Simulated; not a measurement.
Level of theory: DFT PBE, scalar-relativistic, plane waves, PAW. Settings: cutoff 420 eV, Γ-centred meshes spaced at most about 0.3 Å⁻¹, and about 0.25 Å⁻¹ or finer for metals (2π included), Gaussian smearing. No spin polarisation in the final relaxations.

Temperature and zero-point effects are left out.

Compare these two cells of LaSb, each relaxed at this level.

A.

```yaml
crystal:
  lattice:
    - [3.55665, 0.00000, 0.00000]
    - [-1.77833, 3.08015, 0.00000]
    - [0.00000, 0.00000, 11.85017]
  atoms:
    - { symbol: La, position: [0.33333, 0.66667, 0.13972] }
    - { symbol: La, position: [0.66667, 0.33333, 0.86028] }
    - { symbol: Sb, position: [0.66667, 0.33333, 0.36482] }
    - { symbol: Sb, position: [0.33333, 0.66667, 0.63518] }
```

B.

```yaml
crystal:
  lattice:
    - [5.40761, 0.00000, 0.00000]
    - [-2.70380, 4.68312, 0.00000]
    - [0.00000, 0.00000, 6.39262]
  atoms:
    - { symbol: La, position: [0.33333, 0.66667, 0.25000] }
    - { symbol: La, position: [0.66667, 0.33333, 0.75000] }
    - { symbol: Sb, position: [0.00000, 0.00000, 0.25000] }
    - { symbol: Sb, position: [0.00000, 0.00000, 0.75000] }
```

Question: Which is lower in energy, and by how much?

Answer: B is lower, by 292 meV/atom. A has space group P-3m1 (No. 164), 32.5 Å³/atom and no gap on its mesh; B has space group P6_3/mmc (No. 194), 40.5 Å³/atom and no gap. In A, around La lie 3 Sb at 3.37 Å, 6 La at 3.56 Å and 3 La at 3.90 Å; Sb has 3 La at 3.37 Å, 6 Sb at 3.56 Å and 3 Sb at 3.81 Å. In B, around La lie 3 Sb at 3.12 Å; Sb is surrounded by 3 La at 3.12 Å and 2 Sb at 3.20 Å. Both come from invented guesses. A third cell relaxed alike, in P6_3/mmc, lies 0.65 eV/atom below the lower of the two. The part of the Crystallography Open Database at hand lists LaSb in space group No. 225, which no cell shown has.

These runs have no spin–orbit coupling, which can matter for Sb. A magnetic state wasn't ruled out in cells without spin, among them P6_3/mmc. Cells relaxed within their symmetry can be saddle points.

Run times: 3 of the runs behind this (PBE cell relaxation; inputs of 4 atoms) took 2.3 to 3 min of wall time each, on one thread of Arm Neoverse V2. Launch command: `dft run input.yaml --threads 1 --pin off --max-ram 2560MiB --backend cpu --events-out ev --progress --plain --runs-dir out`. The hosts were shared, so the times are rough. The program was a development build.
